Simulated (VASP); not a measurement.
## CdTe (wurtzite), PBE single-point calculation: the unnamed code's output and VASP's

```yaml
crystal:
  lattice:
    - [4.63411, 0.00000, 0.00000]
    - [-2.31705, 4.01326, 0.00000]
    - [0.00000, 0.00000, 7.59631]
  atoms:
    - { symbol: Cd, position: [0.33333, 0.66667, 0.00027] }
    - { symbol: Cd, position: [0.66667, 0.33333, 0.50027] }
    - { symbol: Te, position: [0.33333, 0.66667, 0.37473] }
    - { symbol: Te, position: [0.66667, 0.33333, 0.87473] }
```

The unnamed code printed

```
SCF 1 converged in 7 iterations: F = -30470.646885 eV  dr2 = 5.12e-8
  greatest PAW one-centre occupation: 1.000 electrons in one spin orbital (limit 2), on the Cd atom at site 1 (counted from 0), in its partial waves of l = 0
NSCF: frozen V_eff on 93 k-points
SCF converged after 7 iterations
Free energy (F): -30470.646885 eV
Harris-Foulkes:  -30470.646885 eV  (|F-HF|=4.59e-8)
Internal energy: -30470.646885 eV  (E = F + TS)
E sigma→0 (E₀):  -30470.646885 eV
Fermi energy:    7.318715 eV
--- Per-component energies (eV) ---
  E_band       = -1609.817203
  E_kinetic    = 1370.121407
  E_local      = -11022.270062  (includes V_loc(G=0)·N_el)
  E_nonlocal   = -553.461328
  E_hartree    = 5544.074488
  E_xc         = -601.501315
  E_vxc        = -650.784605  (∫ρ·V_xc dr)
  E_paw        = -17491.995862  (= ΣΔE_a)
  E_vpaw       = -1841.580206  (= ΣTr[D̂ρ^β])
  E_aug_tail   = -0.000338  (compensation charges beyond the density's cutoff)
  E_ewald      = -7715.613874
  E_smearing   = -0.000000  (= −TS)
  E_closure    = -0.000000  (closes the sum)
  Σ components = -30470.646885   (vs F -30470.646885, Δ=0.00e0)
--- Forces (eV/Å), atoms counted from 1 ---
  atom   1  Cd    -0.00000000    -0.00000000     0.00094942
  atom   2  Cd    -0.00000000     0.00000000     0.00094942
  atom   3  Te     0.00000000    -0.00000000    -0.00095476
  atom   4  Te     0.00000000     0.00000000    -0.00095476
  max |Σ_I F_I| component: 1.07e-5 eV/Å
--- Stress (GPa, compression-positive) ---
        0.989809       0.000000       0.000000
        0.000000       0.989809       0.000000
       -0.000000       0.000000       1.003504
  P = ⅓ Tr σ = 0.9944 GPa (9.944 kbar)
--- Band table (eV; the first three rows and the last of 21) ---
  k-point 0: bands = ["-95.0874", "-95.0874", "-56.1500", "-56.1500", "-56.1500", "-56.1500", "-56.1500", "-56.1499", "-28.9886", "-28.9886", "-28.9863", "-28.9863", "-28.9862", "-28.9862", "-28.9800", "-28.9800", "-28.9798", "-28.9798", "-4.0233", "-3.6582", "-1.2105", "-1.2049", "-1.2049", "-1.1623", "-1.1623", "-0.9937", "-0.9937", "-0.9646", "-0.9646", "-0.6546", "2.7322", "6.2206", "6.2206", "6.8981", "6.9635", "6.9635", "7.6596", "8.5834", "11.5327", "11.5327", "11.7512"]
  k-point 1: bands = ["-95.0874", "-95.0874", "-56.1500", "-56.1500", "-56.1500", "-56.1500", "-56.1500", "-56.1499", "-28.9886", "-28.9886", "-28.9863", "-28.9863", "-28.9862", "-28.9862", "-28.9800", "-28.9800", "-28.9798", "-28.9798", "-3.9682", "-3.7089", "-1.1998", "-1.1998", "-1.1705", "-1.1697", "-1.1697", "-0.9885", "-0.9885", "-0.9679", "-0.9679", "-0.7994", "3.1928", "5.7158", "6.3178", "6.3178", "6.8409", "6.8409", "8.6215", "8.7026", "11.5290", "11.6450", "11.6450"]
  k-point 2: bands = ["-95.0874", "-95.0874", "-56.1500", "-56.1500", "-56.1500", "-56.1500", "-56.1499", "-56.1499", "-28.9886", "-28.9886", "-28.9863", "-28.9863", "-28.9863", "-28.9863", "-28.9799", "-28.9799", "-28.9799", "-28.9799", "-3.8364", "-3.8364", "-1.1859", "-1.1859", "-1.1859", "-1.1859", "-1.0320", "-1.0320", "-0.9773", "-0.9773", "-0.9773", "-0.9773", "4.3091", "4.3091", "6.5669", "6.5669", "6.5669", "6.5669", "8.9434", "8.9434", "11.9732", "11.9732", "11.9732"]
  k-point 20: bands = ["-95.0874", "-95.0874", "-56.1500", "-56.1500", "-56.1500", "-56.1500", "-56.1499", "-56.1499", "-28.9884", "-28.9884", "-28.9863", "-28.9863", "-28.9862", "-28.9862", "-28.9798", "-28.9798", "-28.9797", "-28.9797", "-3.5702", "-3.5702", "-1.1174", "-1.1174", "-1.1132", "-1.1132", "-0.9936", "-0.9936", "-0.9905", "-0.9905", "-0.5177", "-0.5177", "2.8642", "2.8642", "4.6406", "4.6406", "5.8714", "5.8714", "9.8402", "9.8402", "12.0273", "12.0273", "12.5140"]
```

The two codes use different PAW datasets and cutoffs. VASP's cell holds 36 valence electrons and the unnamed code's 72. The unnamed code's stress includes a Pulay correction; VASP's doesn't. The unnamed code solved a whole band path, VASP its corner points and band edges.

What does VASP give for the same cell and level of theory?

gap between bands v and c 0.69 eV; least direct gap 0.69 eV; pressure 1.1 GPa.

From OUTCAR

```
k-points           NKPTS =     21   k-points in BZ     NKDIM =     21   number of bands    NBANDS=     26

   NELECT =      36.0000    total number of electrons

   dimension x,y,z NGX =    36 NGY =   36 NGZ =   56
   dimension x,y,z NGXF=    72 NGYF=   72 NGZF=  112

  energy-cutoff  :      520.00
  volume of cell :      141.28
      direct lattice vectors                 reciprocal lattice vectors
     4.634108378  0.000000000  0.000000000     0.215791241  0.124587131  0.000000000
    -2.317054189  4.013255579  0.000000000     0.000000000  0.249174263  0.000000000
     0.000000000  0.000000000  7.596314197     0.000000000  0.000000000  0.131642791

 k-points in reciprocal lattice and weights: KPOINTS created by Atomic Simulation Env
   0.00000000  0.00000000  0.00000000       0.007
   0.16666667 -0.00000000  0.00000000       0.042
   0.33333333 -0.00000000  0.00000000       0.042
   0.50000000 -0.00000000  0.00000000       0.021
   0.16666667  0.16666667  0.00000000       0.042
   0.33333333  0.16666667  0.00000000       0.083
   0.33333333  0.33333333  0.00000000       0.014
   0.00000000  0.00000000  0.25000000       0.014
   ...

 E-fermi :   2.3897

 k-point     1 :       0.0000    0.0000    0.0000
  band No.  band energies     occupation
      1      -8.9515      2.00000
      2      -8.5872      2.00000
      3      -6.1475      2.00000
      4      -6.1419      2.00000
      5      -6.1419      2.00000
      6      -6.0997      2.00000
      7      -6.0997      2.00000
      8      -5.9313      2.00000
      9      -5.9313      2.00000
     10      -5.9020      2.00000
     11      -5.9020      2.00000
     12      -5.5914      2.00000
     13      -2.2032      2.00000
     14       1.2907      2.00000
     15       1.2907      2.00000
     16       1.9703      2.00000
     17       2.0357      2.00000
     18       2.0357      2.00000
     19       2.7292      0.00000
     20       3.6498      0.00000
     21       6.5879      0.00000
     22       6.5879      0.00000
     23       6.8070      0.00000
     24       7.7290      0.00000
     25       7.7290      0.00000
     26       9.3498      0.00000

 k-point     2 :       0.1667   -0.0000    0.0000
  band No.  band energies     occupation
      1      -8.8691      2.00000
      2      -8.5520      2.00000
      3      -6.1315      2.00000
      4      -6.1255      2.00000
      5      -6.0843      2.00000
      6      -6.0775      2.00000
      7      -6.0715      2.00000
      8      -5.9393      2.00000
      9      -5.9311      2.00000
     10      -5.9127      2.00000
     11      -5.8988      2.00000
     12      -5.5406      2.00000
     13      -2.0852      2.00000
     14       0.2579      2.00000
     15       0.6183      2.00000
     16       0.9847      2.00000
     17       1.7616      2.00000
     18       1.8421      2.00000
     19       3.9038      0.00000
     20       4.5432      0.00000
     21       6.2479      0.00000
     22       6.9245      0.00000
     23       6.9951      0.00000
     24       7.7009      0.00000
     25       8.3887      0.00000
     26       8.5522      0.00000

 k-point     3 :       0.3333   -0.0000    0.0000
  band No.  band energies     occupation
      1      -8.6928      2.00000
      2      -8.4932      2.00000
      3      -6.1036      2.00000
      4      -6.0985      2.00000
      5      -6.0345      2.00000
      6      -6.0321      2.00000
      7      -5.9647      2.00000
      8      -5.9421      2.00000
      9      -5.9213      2.00000
     10      -5.8919      2.00000
     11      -5.8409      2.00000
     12      -5.4355      2.00000
     13      -2.0113      2.00000
     14      -0.9446      2.00000
     15      -0.5507      2.00000
     16       0.4955      2.00000
     17       1.1664      2.00000
     18       1.4720      2.00000
     19       4.5063      0.00000
     20       4.6893      0.00000
     21       6.3925      0.00000
     22       7.0243      0.00000
     23       7.2284      0.00000
     24       8.5776      0.00000
     25       8.8470      0.00000
     26       9.2338      0.00000

 ...

  Total        0.9717237      0.9717237      0.9856260      0.0000000      0.0000000      0.0000000
  in kB       11.0201492     11.0201492     11.1778120      0.0000000      0.0000000      0.0000000
  external PRESSURE =      11.0727035 kB  Pullay stress =       0.0000000 kB

 POSITION                                       TOTAL-FORCE (eV/Angst)
 -----------------------------------------------------------------------------------
      0.00000      2.67550      0.00202        -0.000000     -0.000000      0.002197
      2.31705      1.33775      3.80017         0.000000      0.000000      0.002197
      0.00000      2.67550      2.84660         0.000000      0.000000     -0.002197
      2.31705      1.33775      6.64476         0.000000     -0.000000     -0.002197
 -----------------------------------------------------------------------------------
    total drift:                               -0.000000     -0.000000     -0.000216

  FREE ENERGIE OF THE ION-ELECTRON SYSTEM (eV)
  ---------------------------------------------------
  free  energy   TOTEN  =        -9.5907569227 eV

  energy  without entropy=       -9.5907569223  energy(sigma->0) =       -9.59075692
```

Timing: the PBE single point behind this (4 atoms in its input) needed 86 s on one MPI rank of Intel Xeon Platinum 8488C. Launch command: `mpirun -np 1 vasp_std`. The host was shared with other jobs, which can slow a run.
